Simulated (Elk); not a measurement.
# Eigenvalues along a path: a virtual crystal with nuclear charges 50.10, 50.00

```
cell (Å)
  0.0000 3.1072 3.1072
  3.1072 0.0000 3.1072
  3.1072 3.1072 0.0000
atom  nuclear charge  fractional position
  1  50.10  0.0000 0.0000 0.0000
  2  50.00  0.2500 0.2500 0.2500
```

This is a prototype cell at a chosen volume, and whether it is the ground state is a separate question.

All numbers are PBE results (scalar-relativistic) from Elk 11.2.3 (with local patches), with a Γ-centred 8×8×8 k mesh, Fermi–Dirac smearing of 0.054 eV, R·Kmax = 7.5, lmax = 8, sphere radii Z=50.10 2.40, Sn 2.40 bohr, no spin polarisation. Methods: all-electron APW+lo with Dirac cores.

This run: nuclear charges 50.1 and 50.

Fractional nuclear charges stand for the mean of neighbouring elements (virtual-crystal approximation).

Spin–orbit coupling is left out of the bands (the Dirac cores keep it), which matters for the heavy atoms. Elk's basis wasn't converged run by run.

Path points, in fractions of the reciprocal vectors: Γ (0.000, 0.000, 0.000), X (-0.500, -0.500, 0.000), U (-0.375, -0.375, 0.250), K (-0.375, 0.000, 0.375), L (0.000, 0.000, 0.500), W (-0.500, -0.250, 0.250). The distance column jumps between branches of the path. Levels in eV from the Fermi level; bands 4 to 23, counted from the lowest band of the run. The gap is zero.

```
# k(1/Å) point b4 b5 b6 b7 b8 b9 b10 b11 b12 b13 b14 b15 b16 b17 b18 b19 b20 b21 b22 b23
0.000 Γ -23.04 -23.04 -23.04 -22.97 -22.97 -22.19 -22.19 -22.19 -22.15 -22.15 -12.20 -0.57 -0.57 -0.57 -0.42 1.53 1.53 1.53 4.53 7.67
0.144 - -23.05 -23.05 -23.05 -22.97 -22.97 -22.20 -22.19 -22.19 -22.15 -22.15 -12.13 -1.75 -0.94 -0.94 0.71 1.30 1.99 1.99 4.93 6.40
0.289 - -23.06 -23.06 -23.05 -22.97 -22.96 -22.23 -22.18 -22.18 -22.17 -22.14 -11.90 -2.99 -1.62 -1.62 0.83 1.69 2.93 2.93 5.37 5.90
0.433 - -23.07 -23.07 -23.05 -22.95 -22.95 -22.25 -22.18 -22.17 -22.17 -22.14 -11.53 -4.22 -2.27 -2.27 0.39 1.95 4.02 4.02 5.30 7.16
0.578 - -23.08 -23.08 -23.05 -22.94 -22.94 -22.27 -22.19 -22.16 -22.15 -22.15 -11.01 -5.42 -2.82 -2.82 0.07 1.47 5.16 5.16 6.18 8.55
0.722 - -23.09 -23.09 -23.04 -22.94 -22.93 -22.28 -22.21 -22.18 -22.14 -22.14 -10.36 -6.57 -3.22 -3.22 -0.11 0.87 6.30 6.30 7.39 9.18
0.867 - -23.09 -23.09 -23.02 -22.95 -22.92 -22.27 -22.22 -22.20 -22.12 -22.12 -9.57 -7.66 -3.47 -3.47 -0.12 0.37 7.36 7.36 8.62 9.87
1.011 X -23.10 -23.10 -23.02 -22.96 -22.91 -22.27 -22.22 -22.21 -22.13 -22.13 -8.74 -8.60 -3.56 -3.56 0.03 0.04 7.93 7.93 9.67 9.76
1.130 - -23.10 -23.10 -23.01 -22.96 -22.91 -22.27 -22.22 -22.21 -22.13 -22.12 -8.74 -8.57 -3.81 -3.51 0.08 0.48 7.44 7.53 8.82 9.53
1.249 - -23.11 -23.10 -23.00 -22.95 -22.91 -22.27 -22.22 -22.21 -22.12 -22.10 -8.85 -8.42 -4.28 -3.37 0.19 1.55 6.57 6.73 7.71 8.58
1.369 U -23.11 -23.09 -23.00 -22.94 -22.92 -22.28 -22.23 -22.22 -22.11 -22.10 -9.10 -8.12 -4.63 -3.14 0.38 2.92 5.71 5.85 6.67 7.72
1.988 K -23.11 -23.09 -23.00 -22.94 -22.92 -22.28 -22.23 -22.22 -22.11 -22.10 -9.10 -8.12 -4.63 -3.14 0.38 2.92 5.71 5.85 6.67 7.72
2.122 - -23.11 -23.09 -23.00 -22.93 -22.92 -22.28 -22.23 -22.22 -22.11 -22.10 -9.55 -7.65 -4.73 -2.79 0.66 4.54 4.85 4.90 5.71 6.90
2.256 - -23.11 -23.09 -23.00 -22.94 -22.92 -22.26 -22.23 -22.21 -22.11 -22.10 -10.11 -7.02 -4.50 -2.37 0.95 4.04 4.19 4.50 6.24 6.59
2.390 - -23.10 -23.09 -23.01 -22.95 -22.93 -22.25 -22.23 -22.21 -22.12 -22.12 -10.68 -6.23 -4.01 -1.91 1.15 3.29 3.71 3.81 5.79 7.74
2.524 - -23.08 -23.08 -23.03 -22.95 -22.94 -22.24 -22.22 -22.19 -22.15 -22.12 -11.20 -5.30 -3.34 -1.46 1.16 2.66 3.02 3.76 5.59 7.44
2.658 - -23.07 -23.07 -23.04 -22.96 -22.96 -22.22 -22.22 -22.18 -22.16 -22.13 -11.63 -4.24 -2.54 -1.08 1.00 2.17 2.45 3.74 5.67 6.67
2.792 - -23.06 -23.05 -23.05 -22.97 -22.97 -22.21 -22.21 -22.18 -22.16 -22.14 -11.94 -3.04 -1.69 -0.79 0.76 1.81 2.00 3.07 5.72 6.07
2.926 - -23.05 -23.05 -23.04 -22.97 -22.97 -22.19 -22.19 -22.19 -22.15 -22.15 -12.14 -1.76 -0.92 -0.62 0.39 1.60 1.68 2.00 4.88 6.78
3.060 Γ -23.04 -23.04 -23.04 -22.97 -22.97 -22.19 -22.19 -22.19 -22.15 -22.15 -12.20 -0.57 -0.57 -0.57 -0.42 1.53 1.53 1.53 4.53 7.67
3.206 - -23.05 -23.05 -23.05 -22.97 -22.97 -22.19 -22.19 -22.19 -22.15 -22.15 -12.12 -1.93 -0.74 -0.74 0.31 1.74 1.74 1.96 4.94 6.91
3.352 - -23.06 -23.06 -23.04 -22.97 -22.97 -22.21 -22.20 -22.20 -22.15 -22.15 -11.90 -3.44 -1.10 -1.10 0.25 2.18 2.18 3.12 5.73 6.42
3.498 - -23.07 -23.07 -23.04 -22.96 -22.96 -22.21 -22.21 -22.21 -22.14 -22.14 -11.53 -4.87 -1.46 -1.46 0.01 2.54 2.54 4.41 5.74 6.41
3.644 - -23.07 -23.07 -23.04 -22.95 -22.95 -22.22 -22.21 -22.21 -22.14 -22.14 -11.05 -6.13 -1.75 -1.75 -0.21 2.67 2.67 5.21 5.99 6.95
3.790 - -23.08 -23.08 -23.03 -22.95 -22.95 -22.22 -22.21 -22.21 -22.14 -22.14 -10.56 -7.10 -1.92 -1.92 -0.34 2.66 2.66 5.04 7.39 7.89
3.936 L -23.08 -23.08 -23.03 -22.94 -22.94 -22.23 -22.21 -22.21 -22.14 -22.14 -10.30 -7.51 -1.98 -1.98 -0.38 2.64 2.64 4.96 8.53 8.63
4.055 - -23.09 -23.08 -23.03 -22.95 -22.94 -22.24 -22.21 -22.21 -22.14 -22.13 -10.25 -7.50 -2.52 -2.08 0.14 2.50 2.85 5.28 7.94 8.03
4.174 - -23.10 -23.08 -23.01 -22.94 -22.93 -22.25 -22.21 -22.21 -22.13 -22.12 -10.10 -7.49 -3.36 -2.38 0.90 2.31 3.49 5.72 6.99 7.56
4.293 - -23.11 -23.09 -23.00 -22.94 -22.93 -22.27 -22.23 -22.21 -22.12 -22.11 -9.84 -7.54 -4.06 -2.82 1.52 2.29 4.46 5.37 6.19 8.22
4.412 - -23.11 -23.10 -22.99 -22.93 -22.92 -22.28 -22.23 -22.21 -22.11 -22.10 -9.49 -7.74 -4.45 -3.33 2.05 2.49 4.62 4.69 6.53 9.35
4.531 - -23.11 -23.10 -22.99 -22.93 -22.92 -22.28 -22.24 -22.21 -22.11 -22.10 -9.07 -8.10 -4.49 -3.84 2.59 2.86 3.90 4.06 7.94 9.75
4.651 W -23.11 -23.11 -22.98 -22.93 -22.92 -22.28 -22.24 -22.22 -22.11 -22.10 -8.65 -8.51 -4.26 -4.25 3.14 3.17 3.44 3.48 9.26 9.31
4.777 - -23.11 -23.10 -22.99 -22.93 -22.92 -22.28 -22.24 -22.22 -22.11 -22.10 -8.67 -8.52 -4.17 -4.16 2.08 2.08 4.66 4.67 9.25 9.29
4.903 - -23.11 -23.10 -23.00 -22.95 -22.92 -22.27 -22.23 -22.22 -22.11 -22.11 -8.70 -8.56 -3.94 -3.94 1.05 1.06 6.06 6.07 9.23 9.28
5.030 - -23.10 -23.10 -23.01 -22.96 -22.91 -22.27 -22.22 -22.21 -22.12 -22.12 -8.73 -8.59 -3.68 -3.68 0.32 0.32 7.34 7.35 9.35 9.41
5.156 X -23.10 -23.10 -23.02 -22.96 -22.91 -22.27 -22.22 -22.21 -22.13 -22.13 -8.74 -8.60 -3.56 -3.56 0.03 0.04 7.93 7.93 9.67 9.76
```

The Elk run behind this (2 atoms in its input) took 41 s (wall time) on one thread of Arm Neoverse V1. The command was `OMP_NUM_THREADS=1 elk`. The host was shared, so the time is rough.
